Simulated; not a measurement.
This input for HfCo (CsCl-type structure) was spoiled on purpose:

```yaml
crystal:
  lattice:
    - [3.1650569482, 0.0, 0.0]
    - [0.0, 3.1650569482, 0.0]
    - [0.0, 0.0, 3.1650569482]
  atoms:
    - { symbol: Hf, position: [0.0, 0.0, 0.0] }
    - { symbol: Co, position: [0.5, 0.5, 0.5], spin: 1.5 }
basis:
  ecutwfc: 420
  ecutrho_ratio: 4
kpoints:
  mp_grid: { grid: [10, 10, 10] }
hamiltonian:
  xc: pbe
  hubbard: { sites: [{ species: Hf, l: d, u_eff: 40.0 }] }
scf:
  occupations: { method: gaussian, width: 0.05 }
  max_iter: 75
output:
  forces: true
  stress: true
magnetization:
  spin_polarized: true
```

Launched as:
```sh
dft run input.yaml --threads 2 --pin off --max-ram 2662MiB --backend cpu --events-out ev --progress --plain --runs-dir out
```

**Question.** What is wrong with it?

**Answer.** An enormous U. Against the sound input: hamiltonian.hubbard: {"sites": [{"species": "Hf", "l": "d", "u_eff": 40.0}]} (the cap on iterations is only a precaution).

What the program printed:

```
SCF iter   1: F=—  HF=-20829.396087 eV  |F-HF|=—  |Δ(HF+E_count)|=         —  Δρ=3.05e-1 (↑1.02e-1 ↓3.05e-1)  dr2=4.91e1  dr2_m=3.32e0  M=0.057 μB ∫|m|=0.169 μB
SCF iter   2: F=—  HF=-20825.280335 eV  |F-HF|=—  |Δ(HF+E_count)|=    4.12e0  Δρ=1.26e-1 (↑6.27e-2 ↓1.26e-1)  dr2=1.20e1  dr2_m=1.54e0  M=0.044 μB ∫|m|=0.209 μB
SCF iter   3: F=—  HF=-20824.093466 eV  |F-HF|=—  |Δ(HF+E_count)|=    1.19e0  Δρ=7.14e-2 (↑7.14e-2 ↓6.78e-2)  dr2=4.78e0  dr2_m=7.92e-1  M=0.058 μB ∫|m|=0.181 μB
SCF iter   4: F=—  HF=-20822.635409 eV  |F-HF|=—  |Δ(HF+E_count)|=    1.46e0  Δρ=6.52e-2 (↑6.52e-2 ↓1.63e-2)  dr2=8.36e-1  dr2_m=3.91e-1  M=0.039 μB ∫|m|=0.196 μB
SCF iter   5: F=—  HF=-20823.115018 eV  |F-HF|=—  |Δ(HF+E_count)|=   4.80e-1  Δρ=4.67e-2 (↑4.67e-2 ↓1.46e-2)  dr2=4.17e-1  dr2_m=2.27e-1  M=0.036 μB ∫|m|=0.158 μB
SCF iter   6: F=—  HF=-20823.071778 eV  |F-HF|=—  |Δ(HF+E_count)|=   4.32e-2  Δρ=3.17e-2 (↑1.31e-2 ↓3.17e-2)  dr2=6.17e-2  dr2_m=1.37e-1  M=0.026 μB ∫|m|=0.123 μB
SCF iter   7: F=—  HF=-20823.258138 eV  |F-HF|=—  |Δ(HF+E_count)|=   1.86e-1  Δρ=3.41e-2 (↑4.65e-3 ↓3.41e-2)  dr2=2.19e-1  dr2_m=8.27e-2  M=0.019 μB ∫|m|=0.098 μB
Mixer restart at iter 7: flushing history
...
SCF iter  13: F=—  HF=-20823.520605 eV  |F-HF|=—  |Δ(HF+E_count)|=   7.64e-5  Δρ=4.56e-4 (↑4.56e-4 ↓1.58e-4)  dr2=4.80e-5  dr2_m=7.36e-6  M=0.000 μB ∫|m|=0.001 μB
SCF iter  14: F=—  HF=-20823.520604 eV  |F-HF|=—  |Δ(HF+E_count)|=   1.24e-6  Δρ=7.89e-5 (↑7.89e-5 ↓2.52e-5)  dr2=1.61e-6  dr2_m=2.64e-7  M=0.000 μB ∫|m|=0.000 μB
SCF iter  15: F=-20823.520604 eV  HF=-20823.520604 eV  |F-HF|=4.92e-8  |Δ(HF+E_count)|=   2.50e-7  Δρ=9.26e-6 (↑9.26e-6 ↓6.93e-6)  dr2=6.26e-8  dr2_m=1.52e-9  M=0.000 μB ∫|m|=0.000 μB
SCF iter  16: F=-20823.520604 eV  HF=-20823.520604 eV  |F-HF|=8.83e-9  |Δ(HF+E_count)|=   1.79e-8  Δρ=2.67e-6 (↑2.30e-6 ↓2.67e-6)  dr2=9.42e-9  dr2_m=2.13e-11  M= 0.000 μB ∫|m|=0.000 μB
```

```
SCF 1 converged in 16 iterations: F = -20823.520604 eV  dr2 = 9.42e-9
SCF converged after 16 iterations
Magnetization:  0.0000 μB (21.5000 up, 21.5000 down)
Absolute magnetization: 0.0000 μB (∫|ρ↑−ρ↓|, with the PAW one-centre terms)
Per-site moments (μB) at R_I (Å): [(0.00000, 1.13067), (0.00000, 1.13067)]
Free energy (F): -20823.520604 eV
E sigma→0 (E₀):  -20823.520405 eV
Entropy (-TS):   -0.000397 eV (-0.199 meV/atom)
Fermi energy:    26.896870 eV
--- Forces (eV/Å), atoms counted from 1 ---
  atom   1  Hf     0.00000000     0.00000000     0.00000000
  atom   2  Co     0.00000000     0.00000000     0.00000000
--- Stress (GPa, compression-positive) ---
      139.292162       0.000000       0.000000
        0.000000     139.292162       0.000000
        0.000000       0.000000     139.292162
  P = ⅓ Tr σ = 139.2922 GPa (1392.922 kbar)
```

The run converged all the same; its pressure of 139 GPa shows the fault against the sound run's. It ran for 8.2 s on 2 threads of Arm Neoverse V1 (shared host), peak memory 0.42 GiB. The run before the change (PBE, 420 eV, 10×10×10 mesh) gave:

```tsv
run	P (GPa)	gap on the mesh (eV)	cell moment (μB)	largest force component (eV/Å)
sound	-0.1	metal	0.81	0.000
spoiled	139.3	metal	0.00	0.000
```

The two runs also differ in their start: the sound one had the moments 0.00, 1.05 μB typed, and went on from the state of an earlier run.

The start was a prototype's sites filled with these elements; the Crystallography Open Database holds the compound in this structure.

Of that run: The run wasn't fully tested for a lower electronic state.
